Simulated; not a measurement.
**Calculated with an electronic-structure code: NiO, relaxation**

Run with:

```bash
dft run input.yaml --threads 2 --pin off --max-ram 4096MiB --backend cpu --events-out ev --progress --plain --runs-dir out
```

The input file (plane waves):

```yaml
crystal:
  lattice:
    - [4.22491058, 2.11245529, 2.11245529]
    - [2.11245529, 4.22491058, 2.11245529]
    - [2.11245529, 2.11245529, 4.22491058]
  atoms:
    - { symbol: Ni, position: [0.0, 0.0, 0.0], spin: 2.0 }
    - { symbol: Ni, position: [0.5, 0.5, 0.5], spin: -2.0 }
    - { symbol: O, position: [0.25, 0.25, 0.25] }
    - { symbol: O, position: [0.75, 0.75, 0.75] }
kpoints:
  mp_grid: { grid: [7, 7, 7], shift: [0, 0, 0] }
magnetization:
  spin_polarized: true
scf:
  occupations: { method: fermi_dirac, width: 0.0235 }
  lower_state_search: "off"
hamiltonian:
  pseudopotentials: { kind: paw }
  xc: r2scan
basis:
  ecutwfc: 500
  fft_grid_basis: typed
relax:
  max_steps: 60
  cell: { p_target: 0.0 }
  f_tol: 0.03
output:
  forces: true
  stress: true
  eigenvalues: true
  bader: true
  populations: true
  elf: true
  write_potential: true
  volumetric_format: npy
  dos:
    e_range: [-12, 8]
    de: 0.05
    projected: { site_lists: { Ni: [Ni], O: [O] } }
checkpoint:
  read: saved_state
```

Origin of the cell: a known structure type with other elements, at an estimated volume, so it need not be a known compound.

The saved state is a converged single point of the same cell, with its larger moments on Ni1 up, Ni2 down.

Output (shortened):

```
Pseudopotentials: kind: paw
Pseudopotential: Ni, paw, valence charge 18, recommended cutoff 500 eV (meta_gga), Ni.paw
Pseudopotential: O, paw, valence charge 6, recommended cutoff 500 eV (meta_gga), O.paw
Functional definition: r2SCAN
  exchange = r2scan_x(k0 = k0, k1 = k1, a1 = a1)
  correlation = r2scan_c
Crystal: 4 atoms, lattice volume = 37.707 Å³
Basis set: ecut = 500 eV, 1007 PW (Γ), exchange–correlation on 160×160×160 points (64 copies of the dense FFT grid, shifted against one another)
Bands: 32, of which v1, the nominal top of the filled ones, is band 24 counted from 1 (23 counted from 0)
Symmetry: 12 space group operations
Space group: R-3m (ITA 166), of the structure as read, at distance tolerance 3.4e-5 Å
[… 11 lines left out …]
Functional: x = r2scan, c = r2scan; τ floored in thin density (d = 2e-4 eV/Å³)
the translation (0.5, 0.5, 0.5) carries every atom to within crystal.symmetry.tolerance of an atom of its element with the starting moment reversed, but both spin channels are solved: the run […]
SCF iter   1: F=-12827.089892 eV  HF=-12825.033178 eV  Δρ=3.58e-2  dr2=4.20e-2  dr2_τ=9.77e-3  dr2_m=2.74e-1  M=0.000 μB ∫|m|=3.465 μB
SCF iter   2: F=-12827.133029 eV  HF=-12826.189979 eV  Δρ=2.54e-2  dr2=2.12e-2  dr2_τ=4.36e0  dr2_m=1.39e-1  M=0.000 μB ∫|m|=3.506 μB  κ⁻¹=1.0e0(r=1)
SCF iter   3: F=-12827.166561 eV  HF=-12827.096675 eV  Δρ=7.24e-3  dr2=5.55e-3  dr2_τ=2.56e-3  dr2_m=2.27e-4  M=0.000 μB ∫|m|=3.485 μB  defer=4  κ⁻¹=7.5e-1(r=2)
SCF iter   4: F=-12827.168915 eV  HF=-12827.167929 eV  Δρ=9.92e-4  dr2=2.90e-4  dr2_τ=2.80e-5  dr2_m=1.86e-4  M=0.000 μB ∫|m|=3.485 μB  defer=4  κ⁻¹=1.8e-2(r=3)
SCF iter   5: F=-12827.169242 eV  HF=-12827.169182 eV  Δρ=3.76e-4  dr2=6.64e-5  dr2_τ=3.80e-6  dr2_m=2.11e-5  M=0.000 μB ∫|m|=3.487 μB  defer=4  κ⁻¹=1.7e-3(r=4)
SCF iter   6: F=-12827.169247 eV  HF=-12827.169238 eV  Δρ=2.50e-4  dr2=5.22e-5  dr2_τ=9.56e-7  dr2_m=4.70e-7  M=0.000 μB ∫|m|=3.487 μB  defer=4  κ⁻¹=5.4e-5(r=5)
SCF iter   7: F=-12827.169204 eV  HF=-12827.169284 eV  Δρ=2.97e-4  dr2=1.02e-4  dr2_τ=1.66e-6  dr2_m=5.11e-6  M=0.000 μB ∫|m|=3.485 μB  defer=4
SCF iter   8: F=-12827.169262 eV  HF=-12827.169269 eV  Δρ=1.15e-4  dr2=9.89e-6  dr2_τ=9.67e-7  dr2_m=1.08e-7  M=0.000 μB ∫|m|=3.487 μB  defer=4  κ⁻¹=1.0e0(r=1)
SCF iter   9: F=-12827.169270 eV  HF=-12827.169268 eV  Δρ=4.51e-5  dr2=1.12e-6  dr2_τ=4.68e-8  dr2_m=5.94e-8  M=0.000 μB ∫|m|=3.486 μB  defer=4  κ⁻¹=6.6e-3(r=2)
SCF iter  10: F=-12827.169270 eV  HF=-12827.169269 eV  Δρ=2.52e-5  dr2=2.76e-7  dr2_τ=1.48e-8  dr2_m=4.85e-9  M=0.000 μB ∫|m|=3.486 μB  defer=4  κ⁻¹=6.3e-4(r=3)
SCF iter  11: F=-12827.169270 eV  HF=-12827.169270 eV  Δρ=6.89e-6  dr2=1.41e-8  dr2_τ=6.64e-10  dr2_m=8.46e-9  M=0.000 μB ∫|m|=3.486 μB
relax step   1: F+E_penalty+E_count = -12827.169270 eV  Δ(F+E_penalty+E_count) = +0.000e0 eV  max|allowed force component| = 9.295e-8 eV/Å  Δτ_max = 0.0000 Å  P = -8.767 GPa  Ω = 37.707 Å³  ( […]
relax step   2: F+E_penalty+E_count = -12827.207687 eV  Δ(F+E_penalty+E_count) = -3.842e-2 eV  max|allowed force component| = 1.456e-7 eV/Å  Δτ_max = 0.0000 Å  P = -4.214 GPa  Ω = 36.806 Å³ […]
relax step   3: F+E_penalty+E_count = -12827.218871 eV  Δ(F+E_penalty+E_count) = -1.118e-2 eV  max|allowed force component| = 3.487e-7 eV/Å  Δτ_max = 0.0000 Å  P = +0.347 GPa  Ω = 36.010 Å³ […]
relax step   4: F+E_penalty+E_count = -12827.218836 eV  Δ(F+E_penalty+E_count) = +3.415e-5 eV  max|allowed force component| = 2.305e-7 eV/Å  Δτ_max = 0.0000 Å  P = -0.001 GPa  Ω = 36.067 Å³ […]
relax step   5: F+E_penalty+E_count = -12827.216179 eV  Δ(F+E_penalty+E_count) = +2.658e-3 eV  max|allowed force component| = 1.355e-7 eV/Å  Δτ_max = 0.0000 Å  P = -0.015 GPa  Ω = 36.067 Å³  stress off target by 1.57e-2 GPa […]
SCF 5 converged in 9 iterations: F = -12827.216179 eV  dr2 = 4.94e-12
basis re-selected at this cell: Δ(F+E_penalty+E_count) = +2.658e-3 eV, ΔP = -0.015 GPa vs the last step (what re-selecting the basis moved, of the pressure what is left beyond the Pulay corre […]
SCF converged after 9 iterations
Stability not checked: this state was not tested for a lower state beside it, because the mixer in use, unlike msr1, does not test its closes by its own steps (another_mixer; see scf.mixing.algorithm and scf.lower_state_search)
Magnetization: 0.0000 μB (24.0000 up, 24.0000 down)
Absolute magnetization: 3.4565 μB (∫|ρ↑−ρ↓|, with the PAW one-centre terms)
Spin contamination: 1.8039 ħ² per cell (⟨S²⟩ above its minimum at these occupations)
Per-site moments (μB) at R_I (Å): [(1.572067, 0.858572), (-1.572067, 0.858572), (8.414e-8, 0.858572), (8.414e-8, 0.858572)]
Free energy (F): -12827.216179 eV
Harris-Foulkes:  -12827.216179 eV  (|F-HF|=0.00e0)
Internal energy: -12827.216179 eV  (E = F + TS)
E sigma→0 (E₀):  -12827.216179 eV
Fermi energy:    14.757730 eV
--- Per-component energies (eV) ---
  E_band       = -711.406808
  E_kinetic    = 904.583629
  E_local      = -7972.006679  (includes V_loc(G=0)·N_el)
  E_nonlocal   = 1393.799268
  E_hartree    = 3288.309780
  E_xc         = -300.052962
  E_vxc        = -436.509758  (∫ρ·V_xc dr)
  E_paw        = -3617.441915  (= ΣΔE_a)
  E_vpaw       = -1206.740156  (= ΣTr[D̂ρ^β])
  E_aug_tail   = 0.002095  (compensation charges beyond the density's cutoff)
  E_vtau       = 28.845073  (kinetic-family band-sum trace: ∫τ·v_τ [+ j·A + Jᵃ·Aᵃ] dr)
  E_ewald      = -6523.745376
  E_core_change = -0.664019  (= ΣΔE_core)
  E_smearing   = -0.000000  (= −TS)
  Σ components = -12827.216179   (vs F -12827.216179, Δ=0.00e0)
--- Forces (eV/Å), atoms counted from 1 ---
  atom   1  Ni     0.000000    -0.000000     0.000000
  atom   2  Ni    -0.000000    -0.000000    -0.000000
  atom   3  O      0.000000     0.000000     0.000000
  atom   4  O     -0.000000    -0.000000    -0.000000
  max |Σ_I F_I| component: 0.00e0 eV/Å
--- Stress (GPa, compression-positive) ---
       -0.015010       0.000656       0.000656
        0.000656      -0.015010       0.000656
        0.000656       0.000656      -0.015010
  P = ⅓ Tr σ = -0.0150 GPa (-0.150 kbar)
--- Relaxed structure (4 steps of the walk, 4 accepted, 1 SCFs on fresh bases) ---
  F+E_penalty+E_count = -12827.216179 eV   max|allowed force component| = 1.355e-7 eV/Å   (the final SCF, on the basis selected at the relaxed cell)
  cell:  # Å, volume = 36.0672 Å³
    - [4.156865, 2.072533, 2.072533]
    - [2.072533, 4.156865, 2.072533]
    - [2.072533, 2.072533, 4.156865]
  atoms:
    - { symbol: Ni, position: [0.0, 0.0, 0.0] }
    - { symbol: Ni, position: [0.500000, 0.500000, 0.500000] }
    - { symbol: O, position: [0.250000, 0.250000, 0.250000] }
    - { symbol: O, position: [0.750000, 0.750000, 0.750000] }
--- Löwdin populations: 4 sites ---
  site symbol       q [e]    m [muB]
     0     Ni     16.8474     1.5435
     1     Ni     16.8474    -1.5435
     2      O      7.0451     0.0000
     3      O      7.0451     0.0000
  spilling = 0.004478 (of n_electrons = 48.000000)
--- Bader charges: 4 sites ---
  site symbol  charge [e]  shift [e]    m [muB]
     0     Ni      1.2540     0.0048     1.5821
     1     Ni      1.2540     0.0048    -1.5821
     2      O     -1.2540     0.0048     0.0000
     3      O     -1.2540     0.0048     0.0000
  estimated error of the sums over rays = 3.9e-4 e
```

Before:

Space group Fm-3m (No. 225); the run's cell has a = 5.174 Å, b = 5.174 Å, c = 5.174 Å, α = 33.56°, β = 33.56°, γ = 33.56°. Shortest distances: Ni–O 2.11 Å, O–O 2.99 Å, Ni–Ni 2.99 Å.

After:

Space group R-3m (No. 166); the run's cell has a = 5.086 Å, b = 5.086 Å, c = 5.086 Å, α = 33.69°, β = 33.69°, γ = 33.69°. Shortest distances: Ni–O 2.08 Å, O–O 2.94 Å, Ni–Ni 2.94 Å.

- Free energy lowered by: 11.7 meV/atom
- Volume change: -4.35 %
- Final pressure: -0.02 GPa
- Relaxation steps listed: 5
- Formation energy (elements under the same functional, gases as molecules, uncorrected): -1.167 eV/atom
- Gap on the mesh: 2.52 eV
- Site moments at the end (small spheres, which read low): Ni1 +1.6, Ni2 -1.6 μB
- Total moment: 0.00 μB

Caveats: the relaxation held the start's symmetry, so the end may be a saddle point.

The run took 56 s on 2 threads of Arm Neoverse V2, with other jobs on the host, peak memory 0.72 GiB, from a saved density.
